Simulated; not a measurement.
Sr2InPt2, relaxation

Run with:

```bash
dft run input.yaml --threads 2 --pin off --max-ram 2560MiB --backend cpu --events-out ev --progress --plain --runs-dir out
```

Input:

```yaml
crystal:
  lattice:
    - [4.90669532, 2.92893652, -0.08124599]
    - [4.9660462, -3.03067631, 0.12279251]
    - [1.78622591, 0.25664327, -7.88126209]
  atoms:
    - { symbol: Pt, position: [0.28227, 0.997043, 0.976949] }
    - { symbol: Pt, position: [0.980832, 0.658881, 0.497394] }
    - { symbol: Pt, position: [0.709421, 0.96343, 0.017532] }
    - { symbol: Pt, position: [0.108353, 0.262281, 0.457533] }
    - { symbol: In, position: [0.081462, 0.854926, 0.751803] }
    - { symbol: In, position: [0.857054, 0.098957, 0.283536] }
    - { symbol: Sr, position: [0.468703, 0.246506, 0.60344] }
    - { symbol: Sr, position: [0.823495, 0.480975, 0.854597] }
    - { symbol: Sr, position: [0.531214, 0.75684, 0.343641] }
    - { symbol: Sr, position: [0.184901, 0.466936, 0.143493] }
kpoints:
  mp_grid: { grid: [4, 4, 3], shift: [0.0, 0.5, 0.5] }
magnetization:
  spin_polarized: false
scf:
  occupations: { method: fermi_dirac }
  lower_state_search: "off"
hamiltonian:
  pseudopotentials: { kind: paw }
  xc: r2scan
basis:
  ecutwfc: 500
  fft_grid_basis: typed
relax:
  max_steps: 80
  cell: { p_target: 0.0 }
output:
  forces: true
  stress: true
  eigenvalues: true
  populations: true
  elf: true
  write_potential: true
  volumetric_format: npy
  dos:
    e_range: [-12, 8]
    de: 0.05
    projected: { site_lists: { In: [In], Pt: [Pt], Sr: [Sr] } }
  bader: false
checkpoint:
  read: saved_state
```

Origin of the cell: a known structure type with other elements, at an estimated volume, so it need not be a known compound.

The smearing width isn't typed, so it takes its default of 0.1 eV.

The saved state is a converged single point of the same cell.

Excerpt of the output:

```
Pseudopotentials: kind: paw
Pseudopotential: Pt, paw, valence charge 18, recommended cutoff 500 eV (meta_gga), Pt.paw
Pseudopotential: In, paw, valence charge 13, recommended cutoff 500 eV (meta_gga), In.paw
Pseudopotential: Sr, paw, valence charge 10, recommended cutoff 500 eV (meta_gga), Sr.paw
Functional definition: r2SCAN
  exchange = r2scan_x(k0 = k0, k1 = k1, a1 = a1)
  correlation = r2scan_c
Crystal: 10 atoms, lattice volume = 231.778 Å³
Basis set: ecut = 500 eV, 5879 PW (Γ), exchange–correlation on 180×180×240 points (64 copies of the dense FFT grid, shifted against one another)
Bands: 83, of which v1, the nominal top of the filled ones, is band 69 counted from 1 (68 counted from 0)
Symmetry: 1 space group operations
[… 12 lines left out …]
Initial density: read from a saved state, or passed on in memory by an earlier SCF of this step, an earlier step, the calling program or the single point that the run made first
Functional: x = r2scan, c = r2scan; τ floored in thin density (d = 2e-4 eV/Å³)
SCF iter   1: F=-75594.629703 eV  HF=-75594.613254 eV  Δρ=9.54e-4  dr2=1.55e-3  dr2_τ=1.73e-3
SCF iter   2: F=-75594.631115 eV  HF=-75594.630605 eV  Δρ=4.91e-4  dr2=3.68e-4  dr2_τ=1.19e-4
SCF iter   3: F=-75594.631271 eV  HF=-75594.631283 eV  Δρ=1.42e-4  dr2=9.16e-5  dr2_τ=9.75e-6
SCF iter   4: F=-75594.631015 eV  HF=-75594.631013 eV  Δρ=5.65e-5  dr2=1.02e-5  dr2_τ=1.26e-6
SCF iter   5: F=-75594.631018 eV  HF=-75594.631019 eV  Δρ=2.50e-5  dr2=2.24e-6  dr2_τ=4.12e-7
SCF iter   6: F=-75594.631019 eV  HF=-75594.631019 eV  Δρ=7.73e-6  dr2=2.27e-7  dr2_τ=1.67e-8
SCF iter   7: F=-75594.631019 eV  HF=-75594.631019 eV  Δρ=3.03e-6  dr2=3.69e-8  dr2_τ=3.18e-9
relax step   1: F+E_penalty+E_count = -75594.631019 eV  Δ(F+E_penalty+E_count) = +0.000e0 eV  max|allowed force component| = 1.122e1 eV/Å  Δτ_max = 0.0000 Å  P = +18.034 GPa  Ω = 231.778 Å³ […]
relax step   2: F+E_penalty+E_count = -75598.628835 eV  Δ(F+E_penalty+E_count) = -3.998e0 eV  max|allowed force component| = 2.193e0 eV/Å  Δτ_max = 0.1937 Å  P = +5.579 GPa  Ω = 243.577 Å³  e […]
relax step   3: F+E_penalty+E_count = -75599.889822 eV  Δ(F+E_penalty+E_count) = -1.261e0 eV  max|allowed force component| = 1.372e0 eV/Å  Δτ_max = 0.1947 Å  P = +1.850 GPa  Ω = 249.968 Å³  e […]
relax step   4: F+E_penalty+E_count = -75600.409055 eV  Δ(F+E_penalty+E_count) = -5.192e-1 eV  max|allowed force component| = 5.633e-1 eV/Å  Δτ_max = 0.2000 Å  P = +1.111 GPa  Ω = 249.375 Å³ […]
relax step   5: F+E_penalty+E_count = -75600.518742 eV  Δ(F+E_penalty+E_count) = -1.097e-1 eV  max|allowed force component| = 6.546e-2 eV/Å  Δτ_max = 0.1298 Å  P = -0.328 GPa  Ω = 252.772 Å³ […]
relax step   6: F+E_penalty+E_count = -75600.520476 eV  Δ(F+E_penalty+E_count) = -1.734e-3 eV  max|allowed force component| = 5.136e-2 eV/Å  Δτ_max = 0.0245 Å  P = +0.143 GPa  Ω = 251.666 Å³ […]
relax step   7: F+E_penalty+E_count = -75600.521690 eV  Δ(F+E_penalty+E_count) = -1.214e-3 eV  max|allowed force component| = 2.032e-2 eV/Å  Δτ_max = 0.0122 Å  P = -0.001 GPa  Ω = 252.135 Å³ […]
relax step   8: F+E_penalty+E_count = -75600.522154 eV  Δ(F+E_penalty+E_count) = -4.636e-4 eV  max|allowed force component| = 9.978e-3 eV/Å  Δτ_max = 0.0066 Å  P = -0.011 GPa  Ω = 252.031 Å³ […]
relax step   9: F+E_penalty+E_count = -75600.527372 eV  Δ(F+E_penalty+E_count) = -5.219e-3 eV  max|allowed force component| = 9.894e-3 eV/Å  Δτ_max = 0.0000 Å  P = -0.002 GPa  Ω = 252.031 Å³  stress off target by 4.35e-2 GPa […]
SCF 9 converged in 8 iterations: F = -75600.527372 eV  dr2 = 3.88e-11
basis re-selected at this cell: Δ(F+E_penalty+E_count) = -5.219e-3 eV, ΔP = +0.009 GPa vs the last step (what re-selecting the basis moved, of the pressure what is left beyond the Pulay corre […]
SCF converged after 8 iterations
Free energy (F): -75600.527372 eV
Harris-Foulkes:  -75600.527372 eV  (|F-HF|=4.37e-11)
Internal energy: -75600.405678 eV  (E = F + TS)
E sigma→0 (E₀):  -75600.466525 eV
Entropy (-TS):   -0.121694 eV (-12.169 meV/atom)
Fermi energy:    12.215069 eV
--- Per-component energies (eV) ---
  E_band       = -1600.947357
  E_kinetic    = 4031.117400
  E_local      = -14971.019741  (includes V_loc(G=0)·N_el)
  E_nonlocal   = 2348.447145
  E_hartree    = 5560.142965
  E_xc         = -2061.222808
  E_vxc        = -2284.061106  (∫ρ·V_xc dr)
  E_paw        = -57152.075956  (= ΣΔE_a)
  E_vpaw       = -1987.540237  (= ΣTr[D̂ρ^β])
  E_aug_tail   = 0.000626  (compensation charges beyond the density's cutoff)
  E_vtau       = 141.822297  (kinetic-family band-sum trace: ∫τ·v_τ [+ j·A + Jᵃ·Aᵃ] dr)
  E_ewald      = -13356.216275
  E_core_change = 0.420968  (= ΣΔE_core)
  E_smearing   = -0.121694  (= −TS)
  Σ components = -75600.527372   (vs F -75600.527372, Δ=0.00e0)
--- Forces (eV/Å), atoms counted from 1 ---
  atom   1  Pt     0.005267    -0.004484    -0.003085
  atom   2  Pt     0.002433    -0.003465    -0.003908
  atom   3  Pt    -0.005236     0.004542     0.003076
  atom   4  Pt    -0.002472     0.003408     0.004110
  atom   5  In     0.002805    -0.005090    -0.009894
  atom   6  In    -0.002796     0.005105     0.009770
  atom   7  Sr     0.001088     0.000851    -0.004716
  atom   8  Sr    -0.005475     0.002610    -0.004789
  atom   9  Sr    -0.001041    -0.000917     0.004580
  atom  10  Sr     0.005430    -0.002561     0.004859
  max |Σ_I F_I| component: 4.28e-6 eV/Å
--- Stress (GPa, compression-positive) ---
        0.028686       0.028681      -0.003169
        0.028681      -0.013087      -0.002991
       -0.003169      -0.002991      -0.021615
  P = ⅓ Tr σ = -0.0020 GPa (-0.020 kbar)
--- Relaxed structure (8 steps of the walk, 8 accepted, 1 SCFs on fresh bases) ---
  F+E_penalty+E_count = -75600.527372 eV   max|allowed force component| = 9.894e-3 eV/Å   (the final SCF, on the basis selected at the relaxed cell)
  cell:  # Å, volume = 252.0307 Å³
    - [5.158008, 2.974909, -0.008983]
    - [5.194705, -3.035905, -0.011802]
    - [1.922029, -0.014206, -8.104355]
  atoms:
    - { symbol: Pt, position: [0.279001, 0.976173, 0.990085] }
    - { symbol: Pt, position: [1.003519, 0.700706, 0.494846] }
    - { symbol: Pt, position: [0.726535, 0.981186, -0.004103] }
    - { symbol: Pt, position: [0.002025, 0.256646, 0.491142] }
    - { symbol: In, position: [0.134695, 0.846088, 0.741294] }
    - { symbol: In, position: [0.870846, 0.111267, 0.244689] }
    - { symbol: Sr, position: [0.498643, 0.187608, 0.639737] }
    - { symbol: Sr, position: [0.793389, 0.483807, 0.846018] }
    - { symbol: Sr, position: [0.506902, 0.769744, 0.346241] }
    - { symbol: Sr, position: [0.212150, 0.473551, 0.139969] }
--- Löwdin populations: 10 sites ---
  site symbol       q [e]
     0     Pt     18.4644
     1     Pt     18.4719
     2     Pt     18.4644
     3     Pt     18.4719
     4     In     14.2108
     5     In     14.2108
     6     Sr      8.5665
     7     Sr      8.5718
     8     Sr      8.5665
     9     Sr      8.5718
  spilling = 0.010356 (of n_electrons = 138.000000)
```

The starting structure.

Space group P1 (No. 1); the run's cell has a = 5.715 Å, b = 5.819 Å, c = 8.085 Å, α = 81.29°, β = 77.30°, γ = 62.26°. Shortest distances: Pt–Pt 2.13 Å, Pt–Sr 2.55 Å, In–Pt 2.59 Å, In–Sr 2.95 Å, Sr–Sr 3.41 Å.

After:

Space group P-1 (No. 2); the run's cell has a = 5.954 Å, b = 6.017 Å, c = 8.329 Å, α = 78.35°, β = 78.43°, γ = 60.28°. Shortest distances: Pt–Pt 2.68 Å, In–Pt 2.76 Å, Pt–Sr 3.20 Å, In–Sr 3.49 Å.

* Free energy lowered by: 589.6 meV/atom
* Volume change: 8.74 %
* Final pressure: 0.00 GPa
* Relaxation steps listed: 9

Caveats: no moments, though an odd count or open d shells may carry them; no spin-orbit coupling, though heavy elements are present; the given cell is far from equilibrium, with atoms too close or a volume far off; the k mesh is coarse if the cell is a metal.

The run took 4.9 min on 2 threads of Intel(R) Xeon(R) 6975P-C (Granite Rapids), on a shared host, peak memory 1.3 GiB, from a saved density.
